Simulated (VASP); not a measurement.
# Mg2Si in VASP: relaxation of the atoms with LDA

Aim: the relaxation of the atoms of Mg2Si with LDA.

Everything below comes from runs of VASP 6.6.1. Logs are shortened: lines on timing, memory, paths and dates and some standing lists are left out, and cuts for length are marked.

## Step 1: The slab as given

The cell holds a slab with vacuum, 15 atoms: a = 4.420 Å, b = 4.420 Å, c = 30.238 Å, α = 90.00°, β = 90.00°, γ = 120.00°.

The cell was built by a generator and needn't be a form met in nature.

## Step 2: Relaxation of the atoms, LDA

Contents of INCAR:

```
  PREC = Accurate
  ENCUT = 520
  EDIFF = 1E-6
  ISMEAR = 0
  SIGMA = 0.03
  LREAL = False
  LASPH = True
  NELM = 120
  ALGO = Normal
  ISIF = 2
  LWAVE = False
  LCHARG = False
  LDIPOL = True
  IDIPOL = 3
  DIPOL = 0.5 0.5 0.500
  IBRION = 2
  NSW = 90
  EDIFFG = -0.01
  KPAR = 4
```

Contents of KPOINTS:

```
Automatic mesh
0
Gamma
  7 7 1
```

Contents of POSCAR:

```
Mg2Si
1.0
    4.4195022100      0.0000000000      0.0000000000
   -2.2097511500      3.8274011900      0.0000000000
    0.0000000000      0.0000000000     30.2382659600
Mg Si
10 5
Direct
    0.0000000000      0.0000000000      0.2314947600
    0.3333330000      0.6666670000      0.2911622300
    0.6666670000      0.3333330000      0.3508296900
    0.0000000000      0.0000000000      0.4104971600
    0.3333330000      0.6666670000      0.4701646300
    0.6666670000      0.3333330000      0.5298321000
    0.0000000000      0.0000000000      0.5895028400
    0.3333330000      0.6666670000      0.6491703100
    0.6666670000      0.3333330000      0.7088377700
    1.0000000000      1.0000000000      0.7685052400
    0.6666670000      0.3333330000      0.2613268600
    0.3333330000      0.6666670000      0.3806650600
    0.0000000000      0.0000000000      0.5000000000
    0.6666670000      0.3333330000      0.6193349400
    0.3333330000      0.6666670000      0.7386698800
```

Potentials or basis: VASP PAW LDA potentials, release 64 (Mg, Si).

Command:

```bash
$ cat potpaw_LDA.64/Mg/POTCAR potpaw_LDA.64/Si/POTCAR > POTCAR
$ mpirun -np 4 vasp_std > vasp.out
```

OUTCAR:

```text
PREC = Accurate
   ENCUT = 520
   EDIFF = 1E-6
   ISMEAR = 0
   LREAL = False
   LASPH = True
   NELM = 120
   ISIF = 2
   IBRION = 2
   NSW = 90
   EDIFFG = -0.01

 ion  position               nearest neighbor table
   1  0.000  0.000  0.231-  11 2.71  11 2.71  11 2.71   2 3.13   2 3.13   2 3.13
   2  0.333  0.667  0.291-  11 2.71  11 2.71  11 2.71  12 2.71   3 3.13   3 3.13   1 3.13   1 3.13
                             1 3.13   3 3.13
   3  0.667  0.333  0.351-  12 2.71  12 2.71  12 2.71  11 2.71   2 3.13   2 3.13   4 3.13   4 3.13
                             4 3.13   2 3.13
   4  0.000  0.000  0.410-  12 2.71  12 2.71  12 2.71  13 2.71   5 3.13   3 3.13   5 3.13   3 3.13
                             5 3.13   3 3.13
   5  0.333  0.667  0.470-  12 2.71  13 2.71  13 2.71  13 2.71   6 3.13   6 3.13   4 3.13   4 3.13
                             4 3.13   6 3.13
   6  0.667  0.333  0.530-  13 2.71  13 2.71  13 2.71  14 2.71   5 3.13   5 3.13   5 3.13   7 3.13
                             7 3.13   7 3.13
   7  0.000  0.000  0.590-  14 2.71  14 2.71  14 2.71  13 2.71   8 3.13   8 3.13   8 3.13   6 3.13
                             6 3.13   6 3.13
   8  0.333  0.667  0.649-  15 2.71  14 2.71  14 2.71  14 2.71   9 3.13   9 3.13   7 3.13   7 3.13
                             7 3.13   9 3.13
   9  0.667  0.333  0.709-  15 2.71  15 2.71  15 2.71  14 2.71   8 3.13   8 3.13  10 3.13  10 3.13
                            10 3.13   8 3.13
  10  0.000  0.000  0.769-  15 2.71  15 2.71  15 2.71   9 3.13   9 3.13   9 3.13
  11  0.667  0.333  0.261-   1 2.71   1 2.71   1 2.71   2 2.71   2 2.71   2 2.71   3 2.71
  12  0.333  0.667  0.381-   5 2.71   4 2.71   4 2.71   4 2.71   3 2.71   3 2.71   3 2.71   2 2.71

  13  0.000  0.000  0.500-   6 2.71   6 2.71   6 2.71   5 2.71   5 2.71   5 2.71   4 2.71   7 2.71

  14  0.667  0.333  0.619-   7 2.71   7 2.71   7 2.71   8 2.71   8 2.71   8 2.71   9 2.71   6 2.71

  15  0.333  0.667  0.739-   8 2.71   9 2.71   9 2.71   9 2.71  10 2.71  10 2.71  10 2.71

  LATTYP: Found a hexagonal cell.
 ALAT       =     4.4195022100
 C/A-ratio  =     6.8420072042

  Lattice vectors:

 A1 = (   4.4195022100,   0.0000000000,   0.0000000000)
 A2 = (  -2.2097511500,   3.8274011900,   0.0000000000)
 A3 = (   0.0000000000,   0.0000000000,  30.2382659600)

Analysis of symmetry for initial positions (statically):
=====================================================================
 Subroutine PRICEL returns:
 Original cell was already a primitive cell.

 Routine SETGRP: Setting up the symmetry group for a
 hexagonal supercell.

 Subroutine GETGRP returns: Found 12 space group operations
 (whereof 12 operations were pure point group operations)
 out of a pool of 24 trial point group operations.

The static configuration has the point symmetry D_3d.

Analysis of symmetry for dynamics (positions and initial velocities):
=====================================================================
 Subroutine PRICEL returns:
 Original cell was already a primitive cell.

 Routine SETGRP: Setting up the symmetry group for a
 hexagonal supercell.

 Subroutine GETGRP returns: Found 12 space group operations
 (whereof 12 operations were pure point group operations)
 out of a pool of 24 trial point group operations.

The dynamic configuration has the point symmetry D_3d.

 Subroutine INISYM returns: Found 12 space group operations
 (whereof 12 operations are pure point group operations),
 and found     1 'primitive' translations

----------------------------------------------------------------------------------------

                                     Primitive cell

  volume of cell :     511.4866

  direct lattice vectors                    reciprocal lattice vectors
     4.419502210  0.000000000  0.000000000     0.226269827  0.130636948  0.000000000
    -2.209751150  3.827401190  0.000000000     0.000000000  0.261273891  0.000000000
     0.000000000  0.000000000 30.238265960     0.000000000  0.000000000  0.033070679

  length of vectors
     4.419502210  4.419502236 30.238265960     0.261273892  0.261273891  0.033070679

  position of ions in fractional coordinates (direct lattice)
     0.000000000  0.000000000  0.231494760
[... 62 lines left out ...]
  0.142857  0.000000  0.000000      6.000000
  0.285714  0.000000  0.000000      6.000000
  0.428571  0.000000  0.000000      6.000000
  0.142857  0.142857  0.000000      6.000000
  0.285714  0.142857  0.000000     12.000000
  0.428571  0.142857  0.000000      6.000000
  0.285714  0.285714  0.000000      6.000000
   k-points           NKPTS =      8   k-points in BZ     NKDIM =      8   number of bands    NBANDS=     28
   number of dos      NEDOS =    301   number of ions     NIONS =     15
   total plane-waves  NPLWV = 311040
   dimension x,y,z NGX =    36 NGY =   36 NGZ =  240
   dimension x,y,z NGXF=    72 NGYF=   72 NGZF=  480
   ions per type =              10   5
   NGX,Y,Z   is equivalent  to a cutoff of  13.54, 13.54, 13.19 a.u.
   NGXF,Y,Z  is equivalent  to a cutoff of  27.08, 27.08, 26.39 a.u.
 SYSTEM =  unknown system
   PREC   = accura    normal or accurate (medium, high low for compatibility)
   ISTART =      0    job   : 0-new  1-cont  2-samecut
   ICHARG =      2    charge: 1-file 2-atom 10-const
   ISPIN  =      1    spin polarized calculation?
   LNONCOLLINEAR =      F non collinear calculations
   LSORBIT =      F    spin-orbit coupling
   LASPH  =      T    aspherical Exc in radial PAW
   ENCUT  =  520.0 eV  38.22 Ry    6.18 a.u.   8.22  8.22 56.22*2*pi/ulx,y,z
   NELM   =    120;   NELMIN=  2; NELMDL= -5     # of ELM steps
   EDIFF  = 0.1E-05   stopping-criterion for ELM
   LREAL  =      F    real-space projection
   EDIFFG = -.1E-01   stopping-criterion for IOM
   NSW    =     90    number of steps for IOM
   IBRION =      2    ionic relax: 0-MD 1-quasi-New 2-CG
   NFREE  =      1    steps in history (QN), initial steepest desc. (CG)
   ISIF   =      2    stress and relaxation
   ISYM   =      2    0-nonsym 1-usesym 2-fastsym
   POTIM  = 0.5000    time-step for ionic-motion
   TEBEG  =    0.0;   TEEND  =   0.0 temperature during run
   PSTRESS=    0.0 pullay stress
   NELECT =      40.0000    total number of electrons
   NUPDOWN=      -1.0000    fix difference up-down
   EMIN   =  10.00;   EMAX   =-10.00  energy-range for DOS
   EFERMI =   0.00;   METHOD = LEGACY
   ISMEAR =     0;   SIGMA  =   0.03  broadening in eV -4-tet -1-fermi 0-gaus
   EFERMI_NEDOS =   21; number of points for ismear=-14 and -15
   IALGO  =     38    algorithm
   IMIX   =      4    mixing-type and parameters
     AMIX     =   0.40;   BMIX     =  1.00
     AMIX_MAG =   1.60;   BMIX_MAG =  1.00
  volume/ion in A,a.u.               =      34.10       230.11
  Fermi-wavevector in a.u.,A,eV,Ry     =   0.700084  1.322967  6.668453  0.490117
  Thomas-Fermi vector in A             =   1.784140
   LORBIT       =      0    0 simple, 1 ext, 2 COOP (PROOUT), +10 PAW based schemes
   GGA     = CA    functional components
   LHFCALC =     F    Hartree Fock is set to
   AEXX    =    0.0000 exact exchange contribution
   IVDW    =     0    specifies the selected vdW correction
   LEPSILON=     F    determine dielectric tensor
   LRPA    =     F    only Hartree local field effects (RPA)
 conjugate gradient relaxation of ions
 non-spin polarized calculation
 Gauss-broadening in eV      SIGMA  =   0.03
  energy-cutoff  :      520.00
  volume of cell :      511.49
 maximum number of plane-waves:     13823
 NGX is ok and might be reduce to    36
   NGX = 17   NGY = 17   NGZ =113

--------------------------------------- Ionic step        1  -------------------------------------------

 number of electron      40.0000001 magnetization

 Free energy of the ion-electron system (eV)
  ---------------------------------------------------
  ext. energy  EPLUGINS =         0.00000000
  ---------------------------------------------------
  free energy    TOTEN  =       -49.00757960 eV

  energy without entropy =      -49.00757960  energy(sigma->0) =      -49.00757960

------------------------ aborting loop because EDIFF is reached ----------------------------------------

  FORCE on cell =-STRESS in cart. coord.  units (eV):
  Direction    XX          YY          ZZ          XY          YZ          ZX
  --------------------------------------------------------------------------------------
  -------------------------------------------------------------------------------------
  Total       -2.1490902     -2.1490902     -0.9891934      0.0000000      0.0000000      0.0000000
  in kB       -6.7317969     -6.7317969     -3.0985432      0.0000001      0.0000000      0.0000000
  external PRESSURE =      -5.5207123 kB  Pullay stress =       0.0000000 kB
[... 128 lines left out ...]
  FREE ENERGIE OF THE ION-ELECTRON SYSTEM (eV)
  ---------------------------------------------------
  free  energy   TOTEN  =       -49.1123299572 eV

  energy  without entropy=      -49.1123299572  energy(sigma->0) =      -49.11232996

[... ionic steps 4 to 13 ...]

--------------------------------------- Ionic step       14  -------------------------------------------

 number of electron      40.0000001 magnetization

------------------------ aborting loop because EDIFF is reached ----------------------------------------
[... 93 lines left out ...]
--------------------------------------- Ionic step       16  -------------------------------------------

 number of electron      40.0000001 magnetization

 dipolmoment           0.000000      0.000000      0.000616 electrons x Angstroem

 Free energy of the ion-electron system (eV)
  ---------------------------------------------------
  ext. energy  EPLUGINS =         0.00000000
  ---------------------------------------------------
  free energy    TOTEN  =       -49.12787984 eV

  energy without entropy =      -49.12787984  energy(sigma->0) =      -49.12787984

 E-fermi :   1.0380     XC(G=0):  -5.9771

 val. band max:        0.8725870662   @ k =   0.0000   0.0000   0.0000
 cond. band min:       1.2681825187   @ k =   0.4286   0.0000   0.0000
 fundamental gap:      0.3955954525
 Fermi energy:         1.0379657931

 k-point     1 :       0.0000    0.0000    0.0000
  band No.  band energies     occupation
      1      -8.3139      2.00000
      2      -8.0933      2.00000
      3      -7.7523      2.00000
      4      -7.3414      2.00000
      5      -7.0024      2.00000
      6      -3.6781      2.00000
[... 237 lines left out ...]
     27       3.8479      0.00000
     28       3.8665      0.00000

------------------------ aborting loop because EDIFF is reached ----------------------------------------

 vacuum level on the upper side and lower side of the slab       (xc-potential included)        -0.003        -0.009

  FORCE on cell =-STRESS in cart. coord.  units (eV):
  Direction    XX          YY          ZZ          XY          YZ          ZX
  --------------------------------------------------------------------------------------
  -------------------------------------------------------------------------------------
  Total       -1.1038312     -1.1038312     -0.0744679      0.0000000      0.0000000      0.0000000
  in kB       -3.4576342     -3.4576342     -0.2332629      0.0000000      0.0000000      0.0000000
  external PRESSURE =      -2.3828437 kB  Pullay stress =       0.0000000 kB
[... 30 lines left out ...]
  FREE ENERGIE OF THE ION-ELECTRON SYSTEM (eV)
  ---------------------------------------------------
  free  energy   TOTEN  =       -49.1278798372 eV

  energy  without entropy=      -49.1278798372  energy(sigma->0) =      -49.12787984

 reached required accuracy - stopping structural energy minimisation

 vacuum level on the upper side and lower side of the slab         4.309         4.302
```

Run time: 5.1 min. Hardware: 4 MPI ranks of Intel Xeon 6975P-C (Granite Rapids), shared host; peak memory 0.58 GiB.

Results:

```yaml
Free_energy: -49.1279 eV
Energy_gained_by_relaxing: 8.0 meV/atom
Ionic_steps: 16
Largest_force_after_relaxing: 0.009 eV/Å
Band_gap_on_the_k_mesh: 0.40 eV, indirect (least direct gap 1.14 eV)
```

Forces on the atoms (eV/Å):
```
Mg   0.000  0.000  0.007
Mg   0.000  0.000  0.006
Mg   0.000  0.000  0.000
Mg   0.000  0.000 -0.009
Mg   0.000  0.000 -0.005
Mg   0.000  0.000  0.005
Mg   0.000  0.000  0.009
Mg   0.000  0.000  0.000
Mg   0.000  0.000 -0.006
Mg   0.000  0.000 -0.007
Si   0.000  0.000 -0.009
Si   0.000  0.000  0.007
Si   0.000  0.000  0.000
Si   0.000  0.000 -0.007
Si   0.000  0.000  0.009
```

Step by step:
| step | energy change (eV) | largest force (eV/Å) | pressure (GPa) |
| --- | --- | --- | --- |
| 1 | 0.0000 | 0.5558 | -0.55 |
| 2 | -0.0469 | 0.4366 | -0.53 |
| 3 | -0.1048 | 0.1640 | -0.45 |
| 4 | -0.1051 | 0.1725 | -0.45 |
| 5 | -0.1119 | 0.1076 | -0.42 |
| 6 | -0.1169 | 0.0752 | -0.36 |
| 7 | -0.1185 | 0.0302 | -0.35 |
| 8 | -0.1188 | 0.0303 | -0.33 |
| 9 | -0.1191 | 0.0148 | -0.33 |
| 10 | -0.1191 | 0.0264 | -0.32 |
| 11 | -0.1194 | 0.0208 | -0.31 |
| 12 | -0.1198 | 0.0220 | -0.29 |
| 13 | -0.1198 | 0.0281 | -0.27 |
| 14 | -0.1201 | 0.0216 | -0.26 |
| 15 | -0.1203 | 0.0119 | -0.24 |
| 16 | -0.1203 | 0.0088 | -0.24 |

Final structure:
```cif
data_structure
_symmetry_space_group_name_H-M 'P 1'
_symmetry_Int_Tables_number 1
_cell_length_a 4.4195
_cell_length_b 4.4195
_cell_length_c 30.2383
_cell_angle_alpha 90.000
_cell_angle_beta 90.000
_cell_angle_gamma 120.000
_cell_volume 511.49
loop_
_atom_site_label
_atom_site_type_symbol
_atom_site_fract_x
_atom_site_fract_y
_atom_site_fract_z
_atom_site_occupancy
Mg1 Mg 0.00000 0.00000 0.23723 1
Mg2 Mg 0.33333 0.66667 0.29167 1
Mg3 Mg 0.66667 0.33333 0.35037 1
Mg4 Mg 0.00000 0.00000 0.41053 1
Mg5 Mg 0.33333 0.66667 0.47020 1
Mg6 Mg 0.66667 0.33333 0.52979 1
Mg7 Mg 0.00000 0.00000 0.58947 1
Mg8 Mg 0.33333 0.66667 0.64963 1
Mg9 Mg 0.66667 0.33333 0.70833 1
Mg10 Mg 0.00000 0.00000 0.76277 1
Si1 Si 0.66667 0.33333 0.25955 1
Si2 Si 0.33333 0.66667 0.38071 1
Si3 Si 0.00000 0.00000 0.50000 1
Si4 Si 0.66667 0.33333 0.61929 1
Si5 Si 0.33333 0.66667 0.74045 1
```
